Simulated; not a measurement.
**Energy ranking of Cd3NiO structures**

The calculation used DFT PBE, scalar-relativistic, plane waves, PAW. All cells share a 420 eV cutoff and Γ-centred k meshes spaced at most about 0.3 Å⁻¹ (about 0.25 or finer for metals, 2π included). Spin is collinear in cells that carry moments; the others ran without spin or lost their moments.

The zero of energy is the elements' standard structures at the same level (O₂ as a molecule); no fitted shifts are applied.

All energies are static (0 K, no zero-point motion). Larger cells and other orderings weren't all tried, so the list isn't exhaustive. No Hubbard U is applied to the 3d shell of Ni. The magnetic state reached may not be the lowest.

Invented guesses were relaxed alike, and ends that match in structure, energy and magnetic state were merged. ΔE counts from the first row. Coordination counts Cd or Ni atoms around O (for each partner element, those within 1.25 times its shortest distance or 1.15 times the sum of covalent radii, where it is the nearest in units of that sum or under 1.3; the shortest distance is added where it is long for a bond). The ends were matched against large subsets of the Crystallography Open Database and the Materials Project, so a missing match doesn't prove that a structure is unreported.

```json
{"#": "1", "reached from": "random cell", "type and space group": "P6/mmm (No. 191)", "atoms": "5", "Å³/atom": "20.4", "coordination": "O 2", "ΔE (meV/atom)": "0", "gap on mesh (eV)": "0.00", "moments": "parallel, 0.5 μB", "in databases": "no match"}
{"#": "2", "reached from": "Mn3GaN type (Pm-3m)", "type and space group": "antiperovskite, Pm-3m (No. 221)", "atoms": "5", "Å³/atom": "18.3", "coordination": "O 6", "ΔE (meV/atom)": "273", "gap on mesh (eV)": "0.00", "moments": "none", "in databases": "no match"}
{"#": "3", "reached from": "ErBRh3 type (Pm-3m)", "type and space group": "antiperovskite, Pm-3m (No. 221)", "atoms": "5", "Å³/atom": "23.0", "coordination": "O 12 from 3.4 Å", "ΔE (meV/atom)": "723", "gap on mesh (eV)": "0.00", "moments": "none", "in databases": "no match"}
```

The lowest: Space group P6/mmm (No. 191), hexagonal, a = 5.832 Å, c = 3.462 Å. Cd is surrounded by 4 Cd at 2.92 Å, 2 Ni at 2.92 Å, 4 O at 3.39 Å and 2 Cd at 3.46 Å; Ni is surrounded by 2 O at 1.73 Å and 6 Cd at 2.92 Å; O is surrounded by 2 Ni at 1.73 Å and 12 Cd at 3.39 Å. Its energy over the elements is −0.17 eV/atom. A negative formation energy is needed for stability but isn't enough: competing phases decide. An observed structure of this formula, if there is one, may be missing.

```cif
data_structure
_symmetry_space_group_name_H-M 'P6/mmm'
_symmetry_Int_Tables_number 191
_cell_length_a 5.8316
_cell_length_b 5.8316
_cell_length_c 3.4619
_cell_angle_alpha 90.000
_cell_angle_beta 90.000
_cell_angle_gamma 120.000
_cell_volume 101.96
loop_
_atom_site_label
_atom_site_type_symbol
_atom_site_symmetry_multiplicity
_atom_site_Wyckoff_symbol
_atom_site_fract_x
_atom_site_fract_y
_atom_site_fract_z
_atom_site_occupancy
Cd1 Cd 3 g 0.50000 0.00000 0.50000 1
Ni1 Ni 1 b 0.00000 0.00000 0.50000 1
O1 O 1 a 0.00000 0.00000 0.00000 1
```

The second: Space group Pm-3m (No. 221), cubic, a = 4.510 Å. Around Cd lie 2 O at 2.26 Å, 4 Ni at 3.19 Å and 8 Cd at 3.19 Å; around Ni lie 12 Cd at 3.19 Å; O has 6 Cd at 2.26 Å. Counting Cd or Ni atoms around O, the first has O 2 and the second has O 6. Cells relaxed within their symmetry can be saddle points.

```cif
data_structure
_symmetry_space_group_name_H-M 'Pm-3m'
_symmetry_Int_Tables_number 221
_cell_length_a 4.5101
_cell_length_b 4.5101
_cell_length_c 4.5101
_cell_angle_alpha 90.000
_cell_angle_beta 90.000
_cell_angle_gamma 90.000
_cell_volume 91.74
loop_
_atom_site_label
_atom_site_type_symbol
_atom_site_symmetry_multiplicity
_atom_site_Wyckoff_symbol
_atom_site_fract_x
_atom_site_fract_y
_atom_site_fract_z
_atom_site_occupancy
Cd1 Cd 3 d 0.00000 0.50000 0.00000 1
Ni1 Ni 1 b 0.50000 0.50000 0.50000 1
O1 O 1 a 0.00000 0.00000 0.00000 1
```

Some types were kept out of the candidates beforehand, so the set may lack a known form.
